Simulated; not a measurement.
## BaSrO2 (ordering on rocksalt) under strain

An ordered 4-atom cell of BaSrO2 on the rocksalt lattice (P4/mmm), relaxed with r2SCAN in a plane-wave code. Space group P4/mmm (No. 123), tetragonal; a = 3.800 Å, c = 5.368 Å in the conventional setting, 19.38 Å³ an atom. Sr has 6 O at 2.68–2.69 Å; O has 2 Sr at 2.68 Å and 4 Ba at 2.69 Å; Ba has 6 O at 2.68–2.69 Å; O has 2 Ba at 2.68 Å and 4 Sr at 2.69 Å.

The axes x, y and z are those of this cell:
```yaml
crystal:
  lattice:
    - [3.79957, 0.00000, 0.00000]
    - [0.00000, 3.79957, 0.00000]
    - [0.00000, 0.00000, 5.36847]
  atoms:
    - { symbol: Sr, position: [0.00000, 0.00000, 0.00000] }
    - { symbol: O, position: [0.00000, 0.00000, 0.50000] }
    - { symbol: Ba, position: [0.50000, 0.50000, 0.50000] }
    - { symbol: O, position: [0.50000, 0.50000, 0.00000] }
```

Unstrained: PBE gives an indirect gap of 2.238 eV, from M to Γ; the least direct gap is 2.257 eV at M. Least and direct gap differ so little that the kind isn't settled. With r2SCAN the valence top lies at M and the conduction bottom at Γ, 2.618 eV higher; the smallest vertical gap, at M, is 2.638 eV. Least and direct gap differ so little that the kind isn't settled. With HSE06 the valence top lies at M and the conduction bottom at Γ, 3.586 eV higher; the smallest vertical gap, at M, is 3.608 eV. Meshes: PBE 6×6×6, r2SCAN 6×6×6, HSE06 4×4×4. Strains are changes of length per length. After each strain the atoms were relaxed again with r2SCAN within the symmetry that the strain leaves, so tilts or polar shifts that break it weren't tested; points keep the names that they have in the unstrained zone. (Calculated; spin-unpolarised; the phase may be known or hypothetical.)

Changes of the least gap in eV (an overlap counts as a negative gap):
```tsv
strain	volume change (%)	space group	PBE	r2SCAN	HSE06	energy rise, r2SCAN (meV/atom)
isotropic -2.09 % on every length	-6.1	P4/mmm	-0.229	-0.231	-0.232	21.2
uniaxial +5.66 % along z	+5.7	P4/mmm	-0.006	-0.012	-0.005	23.3
```

Isotropic -2.09 % on every length. HSE06: the gap goes from 3.586 to 3.354 eV (-0.232 eV). Stress change with r2SCAN, compression positive: xx +6.04, yy +6.04, zz +6.06 GPa. For HSE06, dE_g/d ln V = 3.7 eV over this step.

Uniaxial +5.66 % along z, other directions held. HSE06: the gap goes from 3.586 to 3.581 eV (-0.005 eV); it turns from indirect (M → Γ) to direct (M); least and direct gap lie within 0.04 eV, so its kind isn't settled. Stress change with r2SCAN, compression positive: xx -2.39, yy -2.39, zz -6.04 GPa.

The runs are scalar-relativistic, without spin-orbit coupling.

The meshes of the hybrids are coarse, so their gaps aren't converged to the digits shown.

Wall-clock times with 4 atoms in the input: PBE single point (2 runs), 2.7 to 3 s each on 4 threads; PBE band structure, 4.4 s on 2 threads; r2SCAN single point (3 runs), 6.6 to 8.5 s each on 2 to 4 threads; PBE relaxation, 12 s on 2 threads; r2SCAN relaxation, 19 s on 2 threads; HSE06 single point (3 runs), 50 to 62 s each on 2 to 4 threads. They ran on Arm Neoverse N1 or Arm Neoverse V2. Launch command of the longest: `dft run input.yaml --threads 4 --pin off --max-ram 3686MiB --backend cpu --events-out ev --progress --plain --runs-dir out`. Each time covers all that its run computed. The hosts were shared, so the times are rough. The program was a development build.
